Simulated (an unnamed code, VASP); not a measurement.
**One calculation of AgCl, two programs**

```
Ag Cl
1.0
    -2.39525    2.39525    1.30754
     2.39525   -2.39525    1.30754
     2.39525    2.39525   -1.30754
Ag Cl
1 1
Direct
  0.00000 0.00000 0.00000
  0.25000 0.75000 0.50000
```

Alike in both runs: task relaxation of cell and atoms; functional PBE; k mesh 8 × 8 × 8; occupations gaussian, width 0.1 eV; no spin polarisation.

```csv
,VASP,unnamed code
version,VASP 6.6.1,unnamed code
potentials or method,"VASP PAW PBE potentials, release 64 (Ag, Cl)","scalar-relativistic, plane waves, PAW"
plane-wave cutoff (eV),600,420
valence electrons in the cell,18,26
```

The unnamed code gave:

| Property | Result |
| --- | --- |
| gap on the k mesh at the Fermi level, each at its own relaxed structure (eV) | 1.23 |
| relaxed volume (Å³/atom) | 27.43 |
| relaxed cell length with the largest relative difference (Å) | 4.187 |
| energy change over the relaxation (meV/atom) | -847 |

Problem. What did VASP give for the same quantities?

Solution. gap on the k mesh at the Fermi level, each at its own relaxed structure (eV): 1.16; relaxed volume (Å³/atom): 23.96; relaxed cell length with the largest relative difference (Å): 3.991; energy change over the relaxation (meV/atom): -802.

One of these differences is far larger than is usual between the two programs; its cause wasn't traced. The two sets of potentials don't hold the same shells in valence.

Caveats: the volume moved by over 15 % (VASP). Expect the measured gap to be larger: semilocal functionals such as PBE lack the derivative discontinuity. A k mesh can miss the band edges.

Run times:

- unnamed code: 130 s of wall time on 1 thread of an Arm Neoverse V1, started by `dft run input.yaml --threads 1 --pin off --max-ram 2560MiB --backend cpu --events-out ev --progress --plain --runs-dir out`.

Each run was timed once on a host shared with other jobs, which can slow it. The unnamed code's time covers its whole relaxation, of 31 steps. The unnamed code was a development build. These times show the scale of the cost.
